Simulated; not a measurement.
Structure optimisation: hafnium, simple cubic

Computed with an electronic-structure code, DFT, BLYP, plane waves (420 eV) with PAW, scalar-relativistic. The PAW files were generated under PBE, with cores re-solved for the functional.

k-point mesh 11×11×11, Fermi-Dirac smearing 0.1 eV, no spin polarisation. Cell and atoms relax.

Starting structure:

```yaml
crystal:
  lattice:
    - [2.8913220498, 0.0, 0.0]
    - [0.0, 2.8913220498, 0.0]
    - [0.0, 0.0, 2.8913220498]
  atoms:
    - { symbol: Hf, position: [0.0, 0.0, 0.0] }
hamiltonian:
  xc: blyp
  pseudopotentials:
    kind: paw
    paw:
      Hf: "pseudopotentials/Hf.paw"
basis:
  ecutwfc: 420
  fft_grid_basis: typed
kpoints:
  mp_grid: { grid: [11, 11, 11], shift: [0, 0, 0] }
magnetization:
  spin_polarized: false
scf:
  occupations: { method: fermi_dirac, width: 0.1 }
relax:
  max_steps: 60
  f_tol: 0.01
  cell: {}
```

**Question.** The pressure at the start is 5.0 GPa. By how much does the volume change?

**Answer.** From 24.17 to 25.82 Å³ per atom, 6.8 %. The final cell has a = 2.956 Å.

**Question.** How much energy does the relaxation gain?

**Answer.** 24.4 meV per atom.

Timing: the BLYP relaxation behind this took 1.9 s of wall time on 2 threads of Intel Xeon 6975P-C (Granite Rapids). The host was shared with other jobs. The program was a development build.
